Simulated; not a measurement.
Formation energy of CsCl-type LuHg

Computed with an electronic-structure code (plane waves, PAW, 420 eV cutoff): PBE, scalar-relativistic, no spin polarisation, 10×10×10 k-mesh, Gaussian smearing of 0.05 eV. The datasets are the program's generated set soft_2.

The start was a prototype's sites filled with these elements; the Crystallography Open Database holds the compound in this structure.

The structure is cubic, space group Pm-3m (No. 221). The conventional cell has a = 3.655 Å, b = 3.655 Å, c = 3.655 Å, α = 90.00°, β = 90.00°, γ = 90.00°. Lu (site symmetry m-3m) is surrounded by 8 Hg at 3.17 Å. Hg (site symmetry m-3m) has 8 Lu at 3.17 Å as nearest neighbours. (Neighbours are counted to 15 % beyond the shortest distance.)

The elements were computed in their standard states with the same datasets, cutoff and functional. Absolute energies hang on the potentials; compare differences alone.

Energy of the relaxed cell (2 atoms, smearing extrapolated to zero): -28546.766 eV. Elements, in eV/atom: Lu -14732.426, Hg -13813.443.

Task: What is the formation energy?

Result: [-28546.766 − (1 × -14732.426 + 1 × -13813.443)] / 2 = -0.45 eV/atom, or -43 kJ per mole of atoms.

The value is for 0 K, without zero-point energy. A negative value shows stability against the elements alone, not against other compounds or structures.

The calculation's cell holds 45 valence electrons, an odd number. Without magnetic order each band takes two, so one stays part-filled and the crystal must be a metal. (Only strong correlation, outside this picture, could make a Mott insulator of it.)

Scalar-relativistic only: spin–orbit splittings of the heavy atoms' levels are missing. The relaxed cell is 4 % larger in volume than the cell of this structure in the Crystallography Open Database (23.46 Å³/atom, 1984).

The PBE single point behind this (2 atoms in its input) took 15 s of wall time on 2 threads of Arm Neoverse V1, with a peak memory of 0.41 GiB. The command was `dft run input.yaml --threads 2 --pin off --max-ram 2662MiB --backend cpu --events-out ev --progress --plain --runs-dir out`. The host was shared with other jobs. The program was a development build.
